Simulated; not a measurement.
## YP, a known structure type with other elements, at an estimated volume

```
Y P
1.0
     0.00000    2.80800    2.80800
     2.80800    0.00000    2.80800
     2.80800    2.80800    0.00000
Y P
1 1
Direct
  0.50000 0.50000 0.50000
  0.00000 0.00000 0.00000
```

Method: r2SCAN, no spin polarisation; PAW, plane waves to 500 eV, 10×10×10 Γ-centred mesh, fermi-dirac occupations (width 0.0962 eV), atoms fixed.

(1) What does the stress say?

(2) What do density and ELF say about some of the short contacts?

(3) Is there a gap?

(4) Which element gives electrons and which takes them?

Origin: a known structure type with other elements, at an estimated volume, so it need not be a known compound.

Results:

(1) The pressure is 3.4 GPa (compression positive), so with the atoms held at these fractions the cell would first expand.

(2) Y–P at 2.81 Å: least valence density 0.27 e/Å³ and ELF 0.23 there. These are pseudo-fields; inside the PAW spheres they differ from the all-electron ones.

(3) It is a metal, with about 0.11 states/eV a cell as the mean within 0.25 eV of the Fermi level, mostly P p (57 %) and Y d (41 %).

(4) Bader charges in e: Y +1.84, P -1.84. In the mean Y gives up most and P takes most.

Timing: the run behind this (2 atoms in its input) took 9.3 s of wall time on one thread (processor not recorded). The program was a development build.
